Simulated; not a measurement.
Theory: DFT PBE, scalar-relativistic, plane waves, PAW. All cells share a 420 eV cutoff and Γ-centred k meshes spaced at most about 0.3 Å⁻¹ (2π included). No spin polarisation.

Each guess is relaxed in cell and atoms at zero pressure, on a coarse mesh first where it starts far from rest and then on a converged one. The steps can't lower the symmetry of the start, but it can rise. Energies are static (0 K, no zero-point motion).

Two unrelaxed guesses for YSc₃O₆:

A.

```xyz
10
Lattice="2.8095 1.6221 4.8821 -2.8095 1.6221 4.8821 0.0000 -3.2441 4.8821" Properties=species:S:1:pos:R:3 pbc="T T T"
Y     0.0000    0.0000    5.2477
Sc    0.0000    0.0000    9.3985
Sc    0.0000    0.0000   12.5708
Sc    0.0000    0.0000    2.0754
O     0.8227    1.8192    6.1026
O    -1.1641    1.6221    8.5436
O     1.9868    0.1971    8.5436
O    -1.9868   -0.1971    6.1026
O     1.1641   -1.6221    6.1026
O    -0.8227   -1.8192    8.5436
```

B.

```xyz
10
Lattice="3.6402 0.0000 0.0000 -1.8201 3.1525 0.0000 0.0000 0.0000 11.6326" Properties=species:S:1:pos:R:3 pbc="T T T"
Y     0.0000    2.1017    1.4487
Sc    1.8201    1.0508    4.3676
Sc    1.8201    1.0508   10.1839
Sc    0.0000    2.1017    7.2650
O     1.8201    1.0508    2.0547
O     1.8201    1.0508    7.8710
O     0.0000    2.1017    3.7616
O     0.0000    2.1017    9.5779
O     0.0000    0.0000    0.0000
O     0.0000    0.0000    5.8163
```

**Question.** Do they relax into the same structure? If not, which is lower?

**Answer.** No. A ends lower, by 95 meV/atom. A: R3 at 13.3 Å³/atom → R3 at 12.5 Å³/atom; B: P3m1 at 13.3 Å³/atom → P3m1 at 11.9 Å³/atom. Counting O atoms around Sc and Y (those within 1.25 times the shortest such distance or 1.15 times the sum of covalent radii; a plus sign parts nearer from farther groups; a slash parts the counts of unlike sites), the end of A has Y 6, Sc 6 and the end of B has Y 3+4, Sc 4+3/7. End of A. Conventional cell: a = 5.473 Å, c = 14.475 Å. Y is surrounded by 3 O at 2.21 Å, 3 O at 2.38 Å, 4 Sc at 3.14–3.26 Å, 3 O at 3.49 Å, 3 Sc at 3.58 Å, 3 O at 3.65 Å and 7 Sc at 3.90–4.06 Å; around Sc on its first site lie 3 O at 2.08 Å, 3 O at 2.21 Å, 1 Sc at 3.07 Å and 3 Y at 3.26 Å; O on its first site is surrounded by 1 Sc at 2.06 Å, 2 Sc at 2.20–2.21 Å and 1 Y at 2.21 Å; 3 more sites not described. End of B. Conventional cell: a = 3.466 Å, c = 11.414 Å. Around Y lie 3 O at 2.15 Å, 4 O at 2.45–2.52 Å, 1 O at 3.38 Å, 6 Y at 3.47 Å and 6 Sc at 3.54–3.59 Å; Sc on its first site is surrounded by 3 O at 2.05 Å, 1 O at 2.18 Å, 3 O at 2.50 Å, 1 O at 3.40 Å, 9 Sc at 3.42–3.47 Å and 3 Y at 3.59 Å; O on its first site is surrounded by 3 Y at 2.15 Å, 1 Sc at 2.18 Å, 3 O at 2.64 Å and 3 O at 2.98 Å; 7 more sites not described.

Ends held by symmetry can be saddle points.
